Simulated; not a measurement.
# Mn4N: the cost of one run

Program: an electronic-structure code. Level of theory: DFT PBE, scalar-relativistic, plane waves, PAW. These are calculated values, not measurements.

## Step 1: Starting point

The structure is tetragonal, space group P4/mmm (No. 123). The conventional cell has a = 3.883 Å, b = 3.883 Å, c = 3.844 Å, α = 90.00°, β = 90.00°, γ = 90.00°. Mn (site symmetry 4/mmm) has 12 Mn at 2.73 to 2.75 Å as nearest neighbours. Mn (site symmetry 4/mmm) is surrounded by 2 N at 1.92 Å. Mn (site symmetry mmm) is surrounded by 2 N at 1.94 Å. N (site symmetry 4/mmm) has 6 Mn at 1.92 to 1.94 Å as nearest neighbours.

Structure file:

```
Mn N
1.0
     3.88299    0.00000    0.00000
     0.00000    3.88299    0.00000
     0.00000    0.00000    3.84416
Mn N
4 1
Direct
  0.00000 0.00000 0.00000
  0.50000 0.50000 0.00000
  0.50000 0.00000 0.50000
  0.00000 0.50000 0.50000
  0.50000 0.50000 0.50000
```

## Step 2: R990

Input file input.yaml:

```yaml
crystal:
  lattice:
    - [3.8829866745, 0.0, 0.0]
    - [0.0, 3.8829866745, 0.0]
    - [0.0, 0.0, 3.8441568078]
  atoms:
    - { symbol: Mn, position: [0.0, 0.0, 0.0], spin: -3.5 }
    - { symbol: Mn, position: [0.5, 0.5, 0.0], spin: -1.0 }
    - { symbol: Mn, position: [0.5, 0.0, 0.5], spin: 2.7 }
    - { symbol: Mn, position: [0.0, 0.5, 0.5], spin: 2.7 }
    - { symbol: "N", position: [0.5, 0.5, 0.5] }
magnetization:
  spin_polarized: true
scf:
  occupations: { method: gaussian, width: 0.05 }
output:
  forces: true
  stress: true
  eigenvalues: true
  populations: true
hamiltonian:
  xc: pbe
kpoints:
  mp_grid: { grid: [12, 12, 12] }
```

Launch:

```console
$ dft run input.yaml --threads 4 --pin off --max-ram 8192MiB --backend cpu --events-out ev --progress --plain --runs-dir out
```

What time and memory should one allow on 4 threads of Intel Xeon Platinum 8488C (Sapphire Rapids), shared host?

About 42 s, with a peak of 1.1 GiB.
